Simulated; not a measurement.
## AlN with an Al vacancy: Gradients and hyperfine constants around a point defect

Defect: an Al vacancy, cell charge -1, 47 atoms; a supercell of AlN (wurtzite type, P6_3mc) built from an entry of the Crystallography Open Database (COD), with the ions relaxed around the defect (PBE).

```
Al N
1.0
     9.33900    0.00000    0.00000
    -3.11300    5.39187    0.00000
     0.00000    0.00000    9.96200
Al N
23 24
Direct
  0.11166 0.33382 0.49602
  0.10739 0.83169 0.00224
  0.11119 0.83347 0.49822
  0.44402 0.33143 0.99989
  0.44466 0.33301 0.49961
  0.44540 0.83529 0.99940
  0.44467 0.83387 0.49962
  0.78188 0.33762 0.00169
  0.77782 0.33328 0.50009
  0.77781 0.83278 0.00066
  0.77738 0.83327 0.50021
  0.22173 0.16669 0.24659
  0.22214 0.16544 0.75050
  0.22186 0.66624 0.24626
  0.22188 0.66771 0.75070
  0.55578 0.16690 0.24944
  0.55660 0.16706 0.75144
  0.55455 0.66570 0.24947
  0.55600 0.66703 0.75033
  0.88863 0.16622 0.24773
  0.89256 0.16955 0.75109
  0.88843 0.66687 0.25072
  0.88973 0.66733 0.74965
  0.11001 0.33255 0.20837
  0.11302 0.33484 0.68878
  0.10926 0.83223 0.19236
  0.10958 0.83225 0.68692
  0.44506 0.33310 0.19103
  0.44620 0.33436 0.68943
  0.44555 0.83460 0.19075
  0.44597 0.83446 0.68965
  0.77772 0.33465 0.19222
  0.77867 0.33429 0.68998
  0.77633 0.83120 0.19151
  0.77828 0.83358 0.69034
  0.22362 0.16617 0.43999
  0.23222 0.14707 0.93545
  0.22365 0.66945 0.43982
  0.23245 0.70295 0.93579
  0.55604 0.16703 0.44017
  0.56119 0.17134 0.94184
  0.55534 0.66637 0.44027
  0.55421 0.66410 0.94112
  0.88687 0.16497 0.44119
  0.86976 0.15222 0.93705
  0.88806 0.66642 0.44063
  0.88777 0.66706 0.94072
```

Atom numbers follow the list; atoms alike are taken as one site, whose name carries the number of the first.

The vacancy sits at fractional position (0.1111, 0.3333, 0.0000).

The numbers come from a DFT calculation (r2SCAN, plane waves and PAW, scalar-relativistic, collinear spin, 500 eV cutoff, Γ-centred 3×4×2 k-points, Fermi–Dirac smearing 0.01 eV, cell charge -1). Start moments as typed (μB): 0 0 0 0 0 0 0 0 0 0 0 0 0 0 0 0 0 0 0 0 0 0 0 0.5 0 0 0 0 0 0 0 0 0 0 0 0 0.5 0 0.5 0 0 0 0 0 0.5 0 0 by atom.

Conventions: |V_zz| ≥ |V_yy| ≥ |V_xx|, η = (V_xx − V_yy)/V_zz, C_Q = eQV_zz/h.

Moments used: Q(14N) = 20.44 mb; Q(27Al) = 146.6 mb.

A_iso = (2μ₀/3) g_e μB g_N μN ρ_s(0)/(2S h), the Fermi-contact part, from the all-electron spin density at the nucleus; none is given for heavy atoms that carry spin.

The last gradient column comes from a run on the pure host: its own cell of 4 atoms at the same lattice, r2SCAN, 12×12×7 k-points, ions relaxed with PBE. Small differences can come from the two k-meshes.

(1) What gradients do the nuclei at and around the defect feel?

Results:

(1) The cell carries 2 unpaired electrons (S = 1).

```tsv
site	atoms alike	distance (Å)	to the next image (Å)	V_zz (10²¹ V/m²)	η	C_Q (MHz)	V_zz (η) in the pure host	m (μB)	A_iso (MHz)
N45	1	2.05	6.36	6.08	0.09	3.01	-0.028 (0.00)	0.37	17.3 (14N)
N24	1	2.08	6.56	3.99	0.03	1.97	-0.028 (0.00)	0.28	13.0 (14N)
N37	1	2.09	4.65	4.82	0.09	2.38	-0.028 (0.00)	0.35	10.2 (14N)
N39	1	2.09	4.64	5.11	0.09	2.52	-0.028 (0.00)	0.35	10.8 (14N)
Al14	1	3.04	5.35	1.64	0.91	5.81	0.49 (0.00)	0.00	-8.2 (27Al)
Al12	1	3.04	5.35	1.62	0.92	5.76	0.49 (0.00)	0.00	-8.2 (27Al)
Al21	1	3.05	6.93	-1.01	0.17	-3.58	0.49 (0.00)	0.00	-8.9 (27Al)
Al20	1	3.05	6.93	-1.66	0.90	-5.87	0.49 (0.00)	0.00	-8.0 (27Al)
Al15	1	3.07	5.36	-1.10	0.23	-3.91	0.49 (0.00)	0.00	-8.1 (27Al)
Al11	1	5.87	5.88	0.34	0.84	1.22	0.49 (0.00)	0.00	0.1 (27Al)
N40	1	6.47	6.47	-0.11	0.88	-0.054	-0.028 (0.00)	0.00	-0.1 (14N)
```

The nearest sites are listed, then the nearest (where missing) and the farthest of each element: 11 of 47 sites, with |V_zz| up to 1.48 on the others.

Against the pure host, among the host's own atoms, the gradient tensor moves most on N45 at 2.05 Å, by 6.07 along its most changed direction (V_zz from -0.028 to 6.08); on N40, the farthest listed (6.47 Å), it moves by 0.09. On Al21 and Al20 the largest value lies along another axis than in the host, so the two V_zz can't be compared directly.

The defect repeats with the cell of 47 atoms, so it feels its images. Al11 and N40 lie about as near to a second image as to the first, so V_zz and η there (zeros too) aren't those beside a lone defect. The gap on the mesh is only 0.15 eV, so the electronic state itself may be unsound. A uniform background compensates the cell's charge. The program didn't check the stability of this electronic state in full, so a lower one may lie near. With these PAW files V_zz is typically within 2 to 3 % of all-electron values, but misses above 10 % occur on Al. With a gap of 0.1 eV on this mesh, small gradients can still move by 0.1 × 10²¹ V/m² or more as the k-mesh gets denser. Where η is near 1 the sign of V_zz means little. Semilocal functionals spread defect spins too far and underestimate core polarisation.

Run times: of two timed runs behind this (inputs of 4 to 47 atoms), the shorter took 22 s of wall time and the longer 5.3 min, on 1 to 4 threads of Arm Neoverse N1 or Arm Neoverse V1. Launch command of the longer: `dft run input.yaml --threads 4 --pin off --max-ram 10240MiB --backend cpu --events-out ev --progress --plain --runs-dir out`. The machines were shared with other jobs. The program was a development build.
